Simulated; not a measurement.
**CoN: one geometry, two states**

An SCF can end in more than one state. Here CoN, a known structure type filled with other elements, at an estimated volume, is run from each state found earlier: which lies lowest, and what else changes?

All numbers below are computed with an electronic-structure code (DFT, r2SCAN, with U_eff = 6.86 eV on Co d, plane waves, PAW).

**1. The structure**

It takes space group Fm-3m (No. 225, cubic). The conventional cell has a = 4.171 Å, b = 4.171 Å, c = 4.171 Å, α = 90.00°, β = 90.00°, γ = 90.00°. Around Co (site symmetry m-3m) lie 6 N at 2.09 Å. N (site symmetry m-3m) has 6 Co at 2.09 Å as nearest neighbours.

Its coordinates follow in the input file.

The states: A, Co1 up, Co2 down (collinear spin); B, Co1 up, Co2 up, N3 down, N4 down (collinear spin). Each run reads its own saved solution as saved_state.

**2. Run from state A**

input.yaml

```yaml
crystal:
  lattice:
    - [2.085298, 2.085298, 4.170596]
    - [4.170596, 2.085298, 2.085298]
    - [2.085298, 4.170596, 2.085298]
  atoms:
    - { symbol: Co, position: [0.0, 0.0, 0.0], spin: 3.0 }
    - { symbol: Co, position: [0.5, 0.5, 0.5], spin: -3.0 }
    - { symbol: "N", position: [0.25, 0.25, 0.25], spin: 0.0 }
    - { symbol: "N", position: [0.75, 0.75, 0.75], spin: 0.0 }
kpoints:
  mp_grid: { grid: [7, 7, 7], shift: [0, 0, 0] }
magnetization:
  spin_polarized: true
scf:
  occupations: { method: fermi_dirac }
  lower_state_search: "off"
  max_iter: 200
hamiltonian:
  pseudopotentials: { kind: paw }
  xc: r2scan
  hubbard:
    projectors: all-electron-ortho-atomic
    sites: [{ species: Co, l: d, u_eff: 6.86 }]
basis:
  ecutwfc: 500
  fft_grid_basis: typed
output:
  forces: true
  stress: true
  eigenvalues: true
  bader: true
  populations: true
  elf: true
  write_potential: true
  volumetric_format: npy
  dos:
    e_range: [-12, 8]
    de: 0.05
    projected: { site_lists: { Co: [Co], "N": ["N"] } }
checkpoint:
  read: saved_state
```

Log, shortened:

```text
Warning: RAYON_NUM_THREADS=1 ignored (pool sized by the plan → 1); use --threads N
Co: projections on atomic orbitals take those of the free atom [Ne] 3s2 3p6 3d7 4s2, of charge +0.00 (hamiltonian.pseudopotentials.projection_atoms); the dataset's partial waves leave at most 1.4e-6 of an orbital's norm unspanned inside its sphere
N: projections on atomic orbitals take those of the free atom [He] 2s2 2p3, of charge +0.00 (hamiltonian.pseudopotentials.projection_atoms); the dataset's partial waves leave at most 9.3e-9 of an orbital's norm unspanned inside its sphere
[...]
Pseudopotentials: kind: paw
Pseudopotential: Co, paw, valence charge 17, recommended cutoff 500 eV (meta_gga), Co.paw
Pseudopotential: N, paw, valence charge 5, recommended cutoff 500 eV (meta_gga), N.paw
Functional definition: r2SCAN
[...]
Crystal: 4 atoms, lattice volume = 36.271 Å³
Basis set: ecut = 500 eV, 923 PW (Γ), exchange–correlation on 160×160×160 points (64 copies of the dense FFT grid, shifted against one another)
Bands: 30, of which v1, the nominal top of the filled ones, is band 22 counted from 1 (21 counted from 0)
Symmetry: 12 space group operations
Space group: R-3m (ITA 166), of the structure as read, at distance tolerance 3.3e-5 Å
Magnetic group: BNS 166.102 (UNI 1332), of the structure as read, at distance tolerance 3.3e-5 Å
k-points: 44 of 343
[...]
Starting moments: Σ|m| = 6 μB on 2 of 4 sites; this step starts from the density that it was given
[...]
Magnetization: -0.0000 μB (22.0000 up, 22.0000 down)
Absolute magnetization: 5.3125 μB (∫|ρ↑−ρ↓|, with the PAW one-centre terms)
Spin contamination: 2.8333 ħ² per cell (⟨S²⟩ above its minimum at these occupations)
Per-site moments (μB) at R_I (Å): [(2.4740672566047013, 0.8601854250000001), (-2.474069425583762, 0.8601854250000001), (-3.3700153964466556e-6, 0.8601854250000001), (-3.37001539637779e-6, 0.8601854250000001)]
Free energy (F): -11025.519163 eV
[...]
E sigma→0 (E₀):  -11025.468319 eV
Entropy (-TS):   -0.101688 eV (-25.422 meV/atom)
Fermi energy:    14.331762 eV
[...]
--- Forces (eV/Å), atoms counted from 1 ---
  atom   1  Co     0.00000000    -0.00000000    -0.00000000
  atom   2  Co    -0.00000000    -0.00000000     0.00000000
  atom   3  N      0.00000481     0.00000481     0.00000481
  atom   4  N     -0.00000481    -0.00000481    -0.00000481
[...]
--- Stress (GPa, compression-positive) ---
       19.194493       0.046977       0.046977
        0.046977      19.194493       0.046977
        0.046977       0.046977      19.194493
  P = ⅓ Tr σ = 19.1945 GPa (191.945 kbar)
--- Band table (eV; the first three rows and the last of 88) ---
[...]
Occupation matrices written to <dir>
--- Löwdin populations: 4 sites ---
  site symbol       q [e]    m [muB]
     0     Co     15.7331     2.5661
     1     Co     15.7331    -2.5661
     2      N      6.1536    -0.0000
     3      N      6.1536    -0.0000
  spilling = 0.005152 (of n_electrons = 44.000000)
--- Bader charges: 4 sites ---
  site symbol  charge [e]  shift [e]    m [muB]
     0     Co      1.3366     0.0021     2.5810
     1     Co      1.3366     0.0021    -2.5810
     2      N     -1.3366     0.0021     0.0000
     3      N     -1.3366     0.0021     0.0000
  estimated error of the sums over rays = 4.5e-4 e
```

Wall time 35 s (1 thread of an x86-64 CPU, shared host); peak memory 0.8 GiB.

**3. State A: levels and charges**

States per cell by energy window, from dos.tsv and pdos.tsv (tetrahedra; eV from the Fermi level):

```
from    to  total    up  down  Co d   N p
-8.0  -7.0   5.17  2.59  2.59  4.21  0.83
-7.0  -6.0   2.95  1.47  1.47  2.24  0.55
-6.0  -5.0   2.98  1.49  1.49  2.43  0.45
-5.0  -4.0   2.73  1.36  1.36  1.95  0.63
-4.0  -3.0   1.51  0.75  0.75  0.67  0.74
-3.0  -2.0   2.59  1.29  1.29  0.87  1.48
-2.0  -1.0   2.89  1.44  1.44  0.71  2.01
-1.0   0.0   2.40  1.20  1.20  0.50  1.75
 0.0   1.0   2.11  1.05  1.05  0.43  1.61
 1.0   2.0   0.00  0.00  0.00  0.00  0.00
 2.0   3.0   0.00  0.00  0.00  0.00  0.00
 3.0   4.0   0.00  0.00  0.00  0.00  0.00
 4.0   5.0   2.03  1.02  1.02  1.89  0.09
```

Gathered by element (positive charge: electrons given up): Löwdin charges also hold the electrons that the projection spills.

```
element  atoms  Bader charge (e)  Bader volume (Å³)  Löwdin charge (e)  Bader moment, size (μB)
     Co      2             +1.34                7.9              +1.27                     2.58
      N      2             -1.34               10.2              -1.15                     0.00
```

The Löwdin projection spills 0.5 % of the electrons and depends on the orbitals chosen; where it disagrees with Bader's partition, neither is an observable.

Eigenvalues of the corrected shells' occupation matrices:

```
atom  shell  spin               eigenvalues
 Co1      d    up  0.95 0.95 1.00 1.00 1.00
 Co1      d  down  0.05 0.15 0.15 0.98 0.98
 Co2      d    up  0.05 0.15 0.15 0.98 0.98
 Co2      d  down  0.95 0.95 1.00 1.00 1.00
```

The main site moments: Co1 up, Co2 down.

**4. Run from state B**

Edit input.yaml of step 2 so:

```diff
@@ -7,7 +7,19 @@
     - { symbol: Co, position: [0.0, 0.0, 0.0], spin: 3.0 }
-    - { symbol: Co, position: [0.5, 0.5, 0.5], spin: -3.0 }
+    - { symbol: Co, position: [0.5, 0.5, 0.5], spin: 3.0 }
     - { symbol: "N", position: [0.25, 0.25, 0.25], spin: 0.0 }
     - { symbol: "N", position: [0.75, 0.75, 0.75], spin: 0.0 }
+  symmetry: { detect: false, time_reversal: true }
 kpoints:
   mp_grid: { grid: [7, 7, 7], shift: [0, 0, 0] }
+  band_path:
+    path:
+      - [0.0, 0.0, 0.0]
+      - [0.5, 0.5, 1.0]
+      - [0.875, 0.875, 1.25]
+      - [0.75, 1.125, 1.125]
+      - [0.0, 0.0, 0.0]
+      - [1.0, 1.0, 1.0]
+      - [0.75, 1.0, 1.25]
+      - [0.5, 0.5, 1.0]
+    npoints: 8
 magnetization:
```

Log, shortened:

```text
Warning: RAYON_NUM_THREADS=1 ignored (pool sized by the plan → 1); use --threads N
Co: projections on atomic orbitals take those of the free atom [Ne] 3s2 3p6 3d7 4s2, of charge +0.00 (hamiltonian.pseudopotentials.projection_atoms); the dataset's partial waves leave at most 1.4e-6 of an orbital's norm unspanned inside its sphere
N: projections on atomic orbitals take those of the free atom [He] 2s2 2p3, of charge +0.00 (hamiltonian.pseudopotentials.projection_atoms); the dataset's partial waves leave at most 9.3e-9 of an orbital's norm unspanned inside its sphere
[...]
Pseudopotentials: kind: paw
Pseudopotential: Co, paw, valence charge 17, recommended cutoff 500 eV (meta_gga), Co.paw
Pseudopotential: N, paw, valence charge 5, recommended cutoff 500 eV (meta_gga), N.paw
Functional definition: r2SCAN
[...]
Crystal: 4 atoms, lattice volume = 36.271 Å³
[...]
  atom   2  Co    -0.00000025    -0.00000024    -0.00000016
  atom   3  N      0.02966588     0.02965115     0.09887706
  atom   4  N     -0.02966592    -0.02965113    -0.09887708
[...]
--- Stress (GPa, compression-positive) ---
       16.096242      -0.317877       0.308035
       -0.318041      16.096136       0.307999
        0.308330       0.308347      16.560691
  P = ⅓ Tr σ = 16.2510 GPa (162.510 kbar)
--- Band table (eV; the first three rows and the last of 344) ---
[...]
Occupation matrices written to <dir>
--- Löwdin populations: 4 sites ---
  site symbol       q [e]    m [muB]
     0     Co     15.7355     2.5906
     1     Co     15.7400     2.5895
     2      N      6.1500    -0.6094
     3      N      6.1500    -0.6094
  spilling = 0.005100 (of n_electrons = 44.000000)
--- Bader charges: 4 sites ---
  site symbol  charge [e]  shift [e]    m [muB]
     0     Co      1.3398     0.0021     2.5647
     1     Co      1.3358     0.0021     2.5647
     2      N     -1.3378     0.0021    -0.5647
     3      N     -1.3378     0.0021    -0.5647
  estimated error of the sums over rays = 4.5e-4 e
```

Run time: 97 s. Hardware: 1 thread of an x86-64 CPU, shared host; peak memory 1.1 GiB.

**5. State B: levels and charges**

Counts of states in windows (eV from the Fermi level; tetrahedra), total and projected:

```
from    to  total    up  down  Co d   N p
-8.0  -7.0   4.41  3.70  0.71  3.49  0.78
-7.0  -6.0   3.48  2.04  1.44  2.66  0.71
-6.0  -5.0   3.40  1.83  1.57  2.70  0.54
-5.0  -4.0   1.24  0.06  1.19  0.81  0.38
-4.0  -3.0   2.76  1.10  1.65  0.95  1.56
-3.0  -2.0   3.06  0.88  2.18  0.91  1.92
-2.0  -1.0   2.19  0.97  1.21  0.44  1.61
-1.0   0.0   0.97  0.97  0.00  0.10  0.80
 0.0   1.0   1.09  1.09  0.00  0.12  0.92
 1.0   2.0   0.92  0.92  0.00  0.11  0.78
 2.0   3.0   0.01  0.01  0.00  0.00  0.01
 3.0   4.0   1.09  0.00  1.09  1.02  0.04
 4.0   5.0   2.91  0.00  2.91  2.64  0.14
```

Gathered by element (positive charge: electrons given up): Löwdin charges also hold the electrons that the projection spills.

```
element  atoms  Bader charge (e)  Bader volume (Å³)  Löwdin charge (e)  Bader moment, size (μB)
     Co      2             +1.34                7.9              +1.26                     2.56
      N      2             -1.34               10.2              -1.15                     0.56
```

Löwdin charges rest on a small set of atomic orbitals that misses 0.5 % of the electrons, so they need not add up to the cell's charge and can differ from Bader's even in sign.

Eigenvalues of the corrected shells' occupation matrices:

```
atom  shell  spin               eigenvalues
 Co1      d    up  0.94 0.94 0.99 0.99 1.00
 Co1      d  down  0.04 0.14 0.14 0.99 1.00
 Co2      d    up  0.94 0.94 0.99 0.99 1.00
 Co2      d  down  0.04 0.14 0.14 0.99 0.99
```

The main site moments: Co1 up, Co2 up, N3 down, N4 down.

**6. Results**

```
state  free energy (meV/atom)  largest site moment (μB)  size of the net moment (μB/cell)    gap (eV)  pressure (GPa)  largest force (eV/Å)  SCF cycles
    A                   262.9                      2.47                              0.00       metal            19.2                  0.00           9
    B                     0.0                      2.44                              4.00  half-metal            16.3                  0.11          10
```

**Reading.** State B lies lowest, 262.9 meV per atom under state A. They differ in kind: A is a metal, B is a half-metal. At the same volume their pressures differ by 2.9 GPa. Every run converged, so convergence alone does not show that a state is the lowest.

Caveats: the k mesh is coarse for a cell without a gap.
